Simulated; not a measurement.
The calculation used DFT PBE, scalar-relativistic, plane waves, PAW. Settings: cutoff 420 eV, Γ-centred meshes spaced at most about 0.3 Å⁻¹, and about 0.25 Å⁻¹ or finer for metals (2π included), Gaussian smearing. No spin polarisation.

All energies are static (0 K, no zero-point motion).

Problem. Which of these relaxed structures of MgZr2N4 is the lowest in energy?
A.

```
CELL_PARAMETERS angstrom
-3.26494 3.26494 3.56829
3.26494 -3.26494 3.56829
3.26494 3.26494 -3.56829
ATOMIC_POSITIONS crystal
Mg 0.00000 0.00000 0.00000
Mg 0.75000 0.25000 0.50000
Zr 0.87500 0.75119 0.37620
Zr 0.50119 0.12500 0.87619
Zr 0.37500 0.49880 0.62381
Zr 0.24880 0.62500 0.12380
N 0.15084 0.74797 0.76835
N 0.25202 0.02037 0.40286
N 0.77037 0.50203 0.90286
N 0.13249 0.22963 0.73165
N 0.59916 0.86751 0.09714
N 0.61751 0.84916 0.59714
N 0.49798 0.40084 0.26835
N 0.97963 0.38249 0.23165
```

B.

```
CELL_PARAMETERS angstrom
5.71739 -1.62753 0.00000
5.71739 1.62753 0.00000
-2.53305 0.00000 4.92000
ATOMIC_POSITIONS crystal
Mg 0.00000 0.00000 0.00000
Zr 0.28972 0.28972 0.29278
Zr 0.71028 0.71028 0.70722
N 0.13184 0.13184 0.42808
N 0.86816 0.86816 0.57192
N 0.35029 0.35029 0.97829
N 0.64971 0.64971 0.02171
```

C.

```
CELL_PARAMETERS angstrom
0.00000 4.58792 4.58792
4.58792 0.00000 4.58792
4.58792 4.58792 0.00000
ATOMIC_POSITIONS crystal
Mg 0.50000 0.50000 0.50000
Mg 0.75000 0.75000 0.75000
Zr 0.12500 0.12500 0.12500
Zr 0.12500 0.62500 0.12500
Zr 0.62500 0.12500 0.12500
Zr 0.12500 0.12500 0.62500
N 0.36425 0.90725 0.36425
N 0.36425 0.36425 0.90725
N 0.90725 0.36425 0.36425
N 0.36425 0.36425 0.36425
N 0.88575 0.34275 0.88575
N 0.88575 0.88575 0.34275
N 0.88575 0.88575 0.88575
N 0.34275 0.88575 0.88575
```

Solution. A. The next of these, C, lies 35 meV/atom higher. Forms: A I-42d; C spinel type, Fd-3m; B C2/m. Counting N atoms around Mg and Zr (those within 1.25 times the shortest such distance or 1.15 times the sum of covalent radii; a plus sign parts nearer from farther groups): A has Mg 4+4, Zr 8; C has Mg 4, Zr 6; B has Mg 6, Zr 6. All come from invented guesses. The lowest form computed isn't among them: it has space group Cmmm (No. 65), 13.4 Å³/atom and lies 6 meV/atom below the best shown.

Cells relaxed within their symmetry can be saddle points. Some structure types and database cells were kept out of the candidates from the start, so a known form may be missing.
